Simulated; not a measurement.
BiB₂P as one 4-atom ordering on the zincblende lattice was relaxed with r2SCAN, strained in 2 ways (changes of length per length), its atoms relaxed again with r2SCAN, and run with HSE06 in a PAW code. The cell comes from a prototype generator: it can be a known phase or a hypothetical one. Spin polarisation is off.

Epitaxial -2.42 % in the xy plane, free normal strain +1.21 %. Input:
```yaml
crystal:
  lattice:
    - [3.4161304544, 0.0, 0.0]
    - [0.0, 3.4161304544, 0.0]
    - [0.0, 0.0, 5.146492032]
  atoms:
    - { symbol: P, position: [0.0, 0.0, 0.0] }
    - { symbol: B, position: [0.0, 0.5, 0.7965063538] }
    - { symbol: Bi, position: [0.5, 0.5, 0.5] }
    - { symbol: B, position: [0.5, 0.0, 0.2034936462] }
kpoints:
  mp_grid: { grid: [6, 6, 4] }
  band_path:
    path:
      - [0.0, 0.0, 0.0]
      - [0.0, 0.5, 0.0]
      - [0.5, 0.5, 0.0]
      - [0.0, 0.0, 0.5]
      - [0.0, 0.5, 0.5]
      - [0.5, 0.5, 0.5]
    npoints: 1
hamiltonian:
  xc: hse06
scf:
  occupations: { method: fermi_dirac, width: 0.02 }
  n_extra_bands: 5
output:
  forces: true
  stress: true
  eigenvalues: true
  write_density: true
  write_potential: true
  elf: true
  volumetric_format: npy
```

Main results, then levels in eV from the Fermi energy at the points of the path (names of the unstrained zone, bands numbered from 0):
```
Crystal: 4 atoms, lattice volume = 60.059 Å³
Basis set: ecut = 420 eV, 1173 PW (Γ)
Symmetry: 8 space group operations
Space group: P-4m2 (ITA 115)
k-points: 30 of 144 (time reversal used)
Free energy (F): -13467.001231 eV
Fermi energy:    11.517225 eV
--- Forces (eV/Å), atoms counted from 1 ---
  atom   1  P       0.00000      0.00000      0.00000
  atom   2  B       0.00000      0.00000    -0.12771
  atom   3  Bi      0.00000      0.00000      0.00000
  atom   4  B       0.00000      0.00000      0.12771
--- Stress (GPa, compression-positive) ---
        5.412725       0.000000       0.000000
        0.000000       5.412725       0.000000
        0.000000       0.000000      -2.192763
  P = ⅓ Tr σ = 2.8776 GPa (28.776 kbar)
```
```tsv
point	band_9	band_10	band_11	band_12	band_13	band_14	band_15
Γ	-5.345	-1.316	0.000	0.000	1.110	1.503	3.372
X	-6.242	-6.222	-4.121	-0.965	2.211	4.949	5.296
M	-6.020	-5.129	-5.129	-4.033	-0.187	0.813	0.813
Z	-4.822	-4.822	-1.864	-1.864	0.692	1.792	4.475
R	-4.110	-3.148	-2.629	-0.649	1.654	1.968	3.039
A	-6.406	-6.406	-6.400	-5.873	4.683	4.683	4.922
```

HSE06 gives no gap: the lowest nominally empty band dips 0.19 eV below the top of the last filled one (its bottom at M, the top at Γ), so the cell is a metal or semimetal at this level. (A hybrid can keep a metallic filling that it started from; no other start was tried.) The mean pressure at these positions is +2.9 GPa, compression counted positive. (The program warns that its thresholds are loose for a hybrid's stress.)

Task: Xy shear, engineering strain (angle) -2.22 % gives these blocks instead:
```yaml
crystal:
  lattice:
    - [3.5008510498, -0.0388594467, 0.0]
    - [-0.0388594467, 3.5008510498, 0.0]
    - [0.0, 0.0, 5.084963968]
  atoms:
    - { symbol: P, position: [0.0, 0.0, 0.0] }
    - { symbol: B, position: [0.0, 0.5, 0.7953522907] }
    - { symbol: Bi, position: [0.5, 0.5, 0.5] }
    - { symbol: B, position: [0.5, 0.0, 0.2046477093] }
output:
  forces: true
  stress: true
  eigenvalues: true
```
What comes out?

Result:
```
Crystal: 4 atoms, lattice volume = 62.313 Å³
Basis set: ecut = 420 eV, 1221 PW (Γ)
Symmetry: 4 space group operations
Space group: C222 (ITA 21)
k-points: 39 of 144 (time reversal used)
Free energy (F): -13467.040639 eV
Fermi energy:    10.947596 eV
--- Forces (eV/Å), atoms counted from 1 ---
  atom   1  P       0.00000      0.00000      0.00000
  atom   2  B       0.00000      0.00000    -0.16890
  atom   3  Bi      0.00000      0.00000      0.00000
  atom   4  B       0.00000      0.00000      0.16890
--- Stress (GPa, compression-positive) ---
       -1.509765       1.638374       0.000000
        1.638374      -1.509765       0.000000
        0.000000       0.000000      -2.172062
  P = ⅓ Tr σ = -1.7305 GPa (-17.305 kbar)
```
```tsv
point	band_9	band_10	band_11	band_12	band_13	band_14	band_15
Γ	-5.369	-1.104	-0.250	-0.059	0.907	1.210	3.196
X	-5.903	-5.863	-4.195	-1.223	1.889	4.691	5.188
M	-5.764	-4.947	-4.758	-3.877	0.059	0.860	1.088
Z	-4.843	-4.813	-1.999	-1.982	0.504	1.535	4.265
R	-4.184	-2.857	-2.357	-0.879	1.668	1.740	3.296
A	-6.243	-6.188	-6.145	-5.735	4.830	4.999	5.035
```
HSE06 gives an indirect gap of 0.12 eV, from Γ to M; the least direct gap is 0.97 eV at Γ. With the atoms held, the mean pressure is -1.7 GPa (compression positive). (The program warns that its thresholds are loose for a hybrid's stress.)

Spin-orbit coupling is left out; in compounds of Pb, Bi, Tl or Hg it can lower a gap by up to about 1 eV, split its edges or invert the bands.

The meshes of the hybrids are coarse, so their gaps aren't converged to the digits shown.

Run times: of two timed runs behind this (HSE06 single point; inputs of 4 atoms), the shorter needed 50 s of wall time and the longer 56 s, on 4 threads (processor not recorded). Launch command: `dft run input.yaml --threads 4 --pin off --max-ram 3686MiB --backend cpu --events-out ev --progress --plain --runs-dir out`. The program was a development build.
